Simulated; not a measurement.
Method: DFT PBE, scalar-relativistic, plane waves, PAW. All cells share a 420 eV cutoff and Γ-centred k meshes spaced at most about 0.3 Å⁻¹ (about 0.25 or finer for metals, 2π included). No spin polarisation.

Temperature and zero-point effects are left out.

Two relaxed structures of Ti3W2:

A.

Space group Fmmm (No. 69). a = 3.188 Å, b = 4.577 Å, c = 22.585 Å, α = 90.00°, β = 90.00°, γ = 90.00°
| atom | site | symmetry | x | y | z |
| --- | --- | --- | --- | --- | --- |
| Ti | 4b | mmm | 0.5000 | 0.0000 | 0.0000 |
| Ti | 8i | mm2 | 0.5000 | 0.0000 | 0.1952 |
| W | 8i | mm2 | 0.5000 | 0.0000 | 0.4013 |

B.

Space group I4/mmm (No. 139). a = 2.684 Å, b = 2.684 Å, c = 23.068 Å, α = 90.00°, β = 90.00°, γ = 90.00°
| atom | site | symmetry | x | y | z |
| --- | --- | --- | --- | --- | --- |
| Ti | 4e | 4mm | 0.5000 | 0.5000 | 0.1999 |
| Ti | 2b | 4/mmm | 0.5000 | 0.5000 | 0.0000 |
| W | 4e | 4mm | 0.5000 | 0.5000 | 0.4010 |

Question: Which is lower in energy, and by how much?

Answer: A is lower, by 129 meV/atom. A has Ti and W ordered on bcc sites, space group Fmmm (No. 69), 16.5 Å³/atom and no gap on its mesh; B has Ti and W ordered on fcc sites, space group I4/mmm (No. 139), 16.6 Å³/atom and no gap. Counting all near atoms (those within 1.25 times the shortest distance at each site; a plus sign parts nearer from farther groups; a slash parts the counts of unlike sites), A has Ti 14/8+6, W 8+6 and B has Ti 4+8, W 4+8. In A, Ti on a site of symmetry mmm is surrounded by 4 W at 2.74 Å, 4 Ti at 2.79 Å, 2 Ti at 3.19 Å and 4 W at 3.19 Å; around Ti on a site of symmetry mm2 lie 2 W at 2.70 Å, 6 Ti at 2.79–2.94 Å, 2 W at 3.16 Å, 2 Ti at 3.19 Å and 2 Ti at 3.37 Å; W has 4 Ti at 2.70–2.74 Å, 4 W at 2.79 Å, 4 Ti at 3.16–3.19 Å and 2 W at 3.19 Å. In B, Ti on a site of symmetry 4mm is surrounded by 4 Ti at 2.68 Å, 4 Ti at 2.99 Å and 4 W at 3.00 Å; around Ti on a site of symmetry 4/mmm lie 4 Ti at 2.68 Å and 8 W at 2.97 Å; W has 4 W at 2.68 Å and 8 Ti at 2.97–3.00 Å. Both come from invented guesses. Shaken at random and relaxed again, A came back. The lowest form computed isn't among them: it has Ti and W ordered on bcc sites, space group R-3m (No. 166), 16.3 Å³/atom and lies 24 meV/atom below the best shown.

These runs have no spin–orbit coupling, which can matter for W. Cells without such a test can be saddle points. Some candidate types were left out of the draw beforehand, so a known form may be missing.
